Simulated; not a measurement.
The cell of Te2As is invented: random cell by space group and Wyckoff sites (C2/m, No. 12). Its size is a rough estimate.

```
CELL_PARAMETERS angstrom
3.98830 -2.26064 0.00000
3.98830 2.26064 0.00000
-0.51474 0.00000 5.00471
ATOMIC_POSITIONS crystal
Te 0.68501 0.68501 0.94189
Te 0.31499 0.31499 0.05811
As 0.00000 0.00000 0.00000
```

Computed with an electronic-structure code, DFT PBE, scalar-relativistic, plane waves, PAW. Cutoff 420 eV, Gaussian smearing, Γ-centred meshes. Cell and atoms relax first on a coarse mesh, the cell is then made exact in the group found at 0.06 to 0.08 Å, and last on a converged mesh; the steps can't lower the symmetry of their start. No spin polarisation.

A guess keeps its type if space group and coordination stay and the shape of the cell changes little (axis ratios within about 15 %, angles within 6°); the volume may change.

Problem. Will the relaxed cell still be of the starting type?

Solution. It doesn't keep its type. The symmetry goes from C2/m (No. 12) to P-3m1 (No. 164). The end has the anti-cadmium iodide type. The volume per atom shrinks by 5.6 %, from 30.1 to 28.4 Å³. The shortest distance goes from 2.50 Å (Te–As) to 2.95 Å (Te–As). Counting neighbours within 15 % of an atom's shortest distance, the start has As 6, Te 5 and the end As 6, Te 6. In detail, at the end Te is surrounded by 3 As at 2.95 Å and 3 Te at 3.27 Å; around As lie 6 Te at 2.95 Å.

```
Te As
1.0
     4.25637    0.00000    0.00000
    -2.12819    3.68613    0.00000
     0.00000    0.00000    5.43174
Te As
2 1
Cartesian
  2.1282 1.2287 3.7916
  0.0000 2.4574 1.6401
  0.0000 0.0000 0.0000
```

Energies over the elements count from the elements' standard structures at the same level, with no fitted energy shifts.

Problem. At what energy does it end?

Solution. +0.06 eV/atom. It can't be a ground state, since the elements alone are lower.

The last run used a 10×10×8 mesh (in the run's order of axes) for its 3-atom cell and Gaussian smearing of 0.10 eV. Spin–orbit coupling, which can matter for Te, is left out. An odd number of electrons in the primitive cell allows no gap without spin; a larger cell or a magnetic state could open one. The cell is a metal run without spin; a magnetic state may lie lower. The reference forms of As and Te are held partly by dispersion forces, which this level lacks. Symmetry constrained the relaxation, so the result can be a saddle point. Another cell of the same search, in C2/m, lies 14 meV/atom lower, so this cell isn't the stable form at this level.

Timing: 3 of the runs behind this (PBE cell relaxation; inputs of 3 to 6 atoms) needed 70 s to 5.5 min of wall time each, on one thread of Intel Xeon at 2.7 GHz. Launch command: `dft run input.yaml --threads 1 --pin off --max-ram 2560MiB --backend cpu --events-out ev --progress --plain --runs-dir out`. The hosts were shared, so the times are rough. The program was a development build.
